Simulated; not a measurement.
The calculation used an electronic-structure code, DFT PBE, scalar-relativistic, plane waves, PAW. All cells share a 420 eV cutoff and Γ-centred k meshes spaced at most about 0.3 Å⁻¹ (2π included). No spin polarisation.

Each guess is relaxed in cell and atoms at zero pressure, on a coarse mesh first where it starts far from rest and then on a converged one. The steps can't lower the symmetry of the start, but it can rise. Energies are static (0 K, no zero-point motion).

Two unrelaxed guesses for Be₂ZnO₃:

A.

Space group P-3m1 (No. 164). a = 2.984 Å, b = 2.984 Å, c = 7.308 Å, α = 90.00°, β = 90.00°, γ = 120.00°
```json
{"atom": "Be", "site": "2d", "symmetry": "3m.", "x": "0.3333", "y": "0.6667", "z": "0.6667"}
{"atom": "Zn", "site": "1a", "symmetry": "-3m.", "x": "0.0000", "y": "0.0000", "z": "0.0000"}
{"atom": "O", "site": "2d", "symmetry": "3m.", "x": "0.6667", "y": "0.3333", "z": "0.8333"}
{"atom": "O", "site": "1b", "symmetry": "-3m.", "x": "0.0000", "y": "0.0000", "z": "0.5000"}
```

B.

Space group I4/mmm (No. 139). a = 2.984 Å, b = 2.984 Å, c = 12.658 Å, α = 90.00°, β = 90.00°, γ = 90.00°
```
atom  site  symmetry       x       y       z
  Be    4e       4mm  0.5000  0.5000  0.3333
  Zn    2b     4/mmm  0.5000  0.5000  0.0000
   O    2a     4/mmm  0.0000  0.0000  0.0000
   O    4e       4mm  0.5000  0.5000  0.1667
```

Question: Where do they end, and which end is lower?

Answer: A ends lower, by 75 meV/atom. A: P-3m1 at 9.4 Å³/atom → P-3m1 at 7.4 Å³/atom; B: I4/mmm at 9.4 Å³/atom → I4/mmm at 7.9 Å³/atom. Counting O atoms around Be and Zn (those within 1.25 times the shortest such distance or 1.15 times the sum of covalent radii; a plus sign parts nearer from farther groups), the end of A has Be 6, Zn 6 and the end of B has Be 1+4, Zn 6. End of A. Conventional cell: a = 2.724 Å, c = 6.907 Å. Be has 6 O at 1.86–1.89 Å; around Zn lie 6 O at 2.11 Å; around O on a site of symmetry 3m lie 3 Be at 1.86 Å and 3 Zn at 2.11 Å; 1 more site not described. End of B. Conventional cell: a = 2.811 Å, c = 11.924 Å. Be has 1 O at 1.64 Å, 4 O at 1.99 Å and 1 O at 2.17 Å; Zn has 4 O at 1.99 Å and 2 O at 2.15 Å; O on a site of symmetry 4mm is surrounded by 1 Be at 1.64 Å, 4 Be at 1.99 Å and 1 Zn at 2.15 Å; 1 more site not described.

Cells without such a test can be saddle points. Shaken at random and relaxed again, the end of A falls into a cell with Be and Zn ordered on zinc blende sites, space group I-4m2 (No. 119), 0.41 eV/atom lower, so it is a saddle point or a shallow minimum. Neither end is the lowest form computed: that has Be and Zn ordered on wurtzite sites, space group Cmc2_1 (No. 36) and lies 0.48 eV/atom below the better end. Some structure types and database cells were kept out of the candidates from the start, so a known form may be missing.
